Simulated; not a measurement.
Structure: B4Sb3P as one 8-atom ordering (Amm2) on the zincblende lattice, at its r2SCAN minimum. The symmetry is Amm2 (No. 38, orthorhombic); a = 3.591 Å, b = 7.179 Å, c = 10.170 Å in the conventional setting, 16.38 Å³ an atom. P is surrounded by 4 B at 2.02–2.13 Å; Sb is surrounded by 4 B at 2.19–2.31 Å; Sb is surrounded by 4 B at 2.20–2.27 Å; B is surrounded by 2 P at 2.13 Å and 2 Sb at 2.31 Å; B is surrounded by 1 P at 2.02 Å and 3 Sb at 2.25–2.27 Å; B is surrounded by 4 Sb at 2.19–2.20 Å.

```
CELL_PARAMETERS angstrom
3.59089 0.00000 0.00000
0.00000 3.58939 5.08491
0.00000 -3.58939 5.08491
ATOMIC_POSITIONS crystal
P 0.00000 0.00262 0.00262
Sb 0.50000 0.00229 0.49682
Sb 0.50000 0.49682 0.00229
Sb 0.00000 0.49967 0.49967
B 0.50000 0.89082 0.89082
B 0.00000 0.88573 0.34670
B 0.00000 0.34670 0.88573
B 0.50000 0.37535 0.37535
```

4 runs of the program on this cell differ in the functional (and in the settings that go with it). Levels are in eV from each run's valence top; v1 is the last filled band, c1 the first empty one.

Run A, mean stress +1.4 GPa (compression positive):
```
point     v4     v3     v2     v1    c1    c2
    Γ  -1.34  -0.17  -0.14   0.00  0.59  0.99
    Y  -2.26  -2.20  -1.92  -1.52  0.80  1.23
   C₀  -2.40  -2.39  -2.08  -0.99  1.18  1.94
    Z  -4.81  -4.63  -2.47  -1.52  2.22  3.36
```

Run B, mean stress -1.4 GPa (compression positive):
```
point     v4     v3     v2     v1    c1    c2
    Γ  -1.48  -0.14  -0.12   0.00  1.13  1.61
    Y  -2.48  -2.39  -2.12  -1.67  1.43  1.83
   C₀  -2.64  -2.59  -2.29  -1.09  1.86  2.58
    Z  -5.26  -5.07  -2.70  -1.66  2.97  4.10
```

Run C, mean stress 0.0 GPa (compression positive):
```
point     v4     v3     v2     v1    c1    c2
    Γ  -1.44  -0.17  -0.15   0.00  0.69  1.15
    Y  -2.41  -2.34  -2.06  -1.62  0.91  1.38
   C₀  -2.56  -2.54  -2.22  -1.07  1.32  2.11
    Z  -5.07  -4.87  -2.63  -1.63  2.42  3.62
```

Run D, mean stress -1.5 GPa (compression positive):
```
point     v4     v3     v2     v1    c1    c2
    Γ  -1.51  -0.13  -0.11   0.00  1.80  2.28
    Y  -2.53  -2.42  -2.16  -1.70  2.09  2.49
   C₀  -2.69  -2.63  -2.33  -1.12  2.55  3.26
    Z  -5.34  -5.15  -2.73  -1.68  3.65  4.78
```

Question: Match the runs to PBE, r2SCAN, HSE06, PBE0.

Answer: A is PBE, B is HSE06, C is r2SCAN, D is PBE0. In order of the gap: PBE 0.50, r2SCAN 0.60, HSE06 1.03, PBE0 1.70 eV. The stress vanishes for r2SCAN, which relaxed the cell.

Simulation only: spin-unpolarised, and no claim that this is the phase found in nature.

No spin-orbit coupling is included; it can move band edges with weight on the heavy atoms by tenths of an eV.

The program warns that its thresholds are loose for a hybrid's stress.

The meshes of the hybrids are coarse, so their gaps aren't converged to the digits shown.

Wall-clock times with 8 atoms in the input: PBE band structure, 31 s; r2SCAN single point, 33 s; PBE relaxation, 65 s; r2SCAN relaxation, 1.7 min; HSE06 single point, 6.6 min; PBE0 single point, 7.3 min. They ran on 4 threads of AMD EPYC (Zen 3). Launch command: `dft run input.yaml --threads 4 --pin off --max-ram 6451MiB --backend cpu --events-out ev --progress --plain --runs-dir out`. Each time covers all that its run computed. The hosts were shared, and the program was a development build.
